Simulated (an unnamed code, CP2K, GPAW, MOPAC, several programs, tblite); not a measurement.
# What each method gives for AlGa3Sb4 (ordering on zincblende)

AlGa3Sb4, ordered on the zincblende lattice (P-4m2) with 8 atoms a cell, relaxed with r2SCAN in the unnamed code, was computed with several methods. Space group P-4m2 (No. 115), tetragonal; a = 4.351 Å, c = 12.255 Å in the conventional setting, 29.00 Å³ an atom. Al is surrounded by 4 Sb at 2.67 Å; Sb is surrounded by 2 Ga at 2.66 Å and 2 Al at 2.67 Å; Ga is surrounded by 4 Sb at 2.66 Å; Sb is surrounded by 4 Ga at 2.66 Å. These are computed values for a spin-unpolarised cell that may be hypothetical; none is a measurement.

Space group P-4m2 (No. 115). a = 4.351 Å, b = 4.351 Å, c = 12.255 Å, α = 90.00°, β = 90.00°, γ = 90.00°
```
atom  site  symmetry       x       y       z
  Al    1a      -4m2  0.0000  0.0000  0.0000
  Sb    2g      2mm.  0.0000  0.5000  0.1261
  Ga    2f      2mm.  0.5000  0.5000  0.2511
  Sb    2g      2mm.  0.5000  0.0000  0.3755
  Ga    1d      -4m2  0.0000  0.0000  0.5000
```

Gaps and times are for a single point on this cell; volume and bulk modulus come from each method's own relaxation or energy curve at fixed shape, which is too stiff where a cell has free coordinates or axes. Times are rough, from shared hosts (Arm Neoverse V1), and each method has its own mesh and cell size. A dagger marks a closed or tiny gap in a crystal that DFT finds insulating: a failure of the method or a wrong SCF state. A double dagger marks a value from a curve with shape and coordinates held. PM6 (MOPAC) and PM7 (MOPAC): levels, charges or heat of formation failed a check of plausibility, so no values are given. PM6 (MOPAC), PM7 (MOPAC), GFN1-xTB (tblite) treat a cluster of cells at its zone centre, which samples few k points: where these miss a band edge, the gap comes out too large for that reason alone. Gaps from k meshes are read at a limited set of points (mesh, symmetry points, PBE's band edges), so each method's own least gap may be somewhat smaller. xTB and the PM methods were fitted mostly to molecules, and can miss a solid's gap by electronvolts. Minimal bases can be far off for gaps. GLLB-SC's gap includes the derivative discontinuity. d marks a direct gap, i an indirect one (no mark: not told apart), a dash a value that wasn't computed or didn't pass its checks.

| method | kind | gap (eV) | own volume (Å³/atom) | bulk modulus (GPa) | atoms computed | processor time |
| --- | --- | --- | --- | --- | --- | --- |
| GFN1-xTB (tblite) | tight binding | 0.02† | 30.28‡ | 55‡ | 32 | – |
| PM6 (MOPAC) | semi-empirical | – | – | – | 32 | – |
| light PBE (260 eV, its own mesh) | light plane-wave | 0.21 d | – | – | 8 | 5.7 s |
| PM7 (MOPAC) | semi-empirical | – | – | – | 32 | – |
| PBE/SZV (CP2K) | small basis | 0.61 d | 30.25‡ | 51‡ | 8 | – |
| PBE | semilocal | 0.28 d | 30.04 | 44‡ | 8 | 33 s |
| PBE/DZVP (CP2K) | small basis | 0.31 d | 30.29‡ | 44‡ | 8 | – |
| r2SCAN | semilocal | 0.69 d | 29.00 | 54‡ | 8 | 68 s |
| GLLB-SC (GPAW) | model potential | 0.67 | – | – | 8 | – |

Against r2SCAN (0.69 eV) and with closed or daggered gaps left aside, the nearest gap at the points sampled is that of GLLB-SC (GPAW) (-0.02 eV) and the farthest that of light PBE (260 eV, its own mesh) (-0.48 eV). r2SCAN is only a yardstick of convenience: semilocal gaps usually lie below measured ones, which GLLB-SC and hybrids aim to mend.

Volumes against r2SCAN's: PBE +3.6 %.

Runs without a result: GFN2-xTB (tblite) (single point).

Spin-orbit coupling is left out, which matters wherever the heavy atoms make up the band edges.
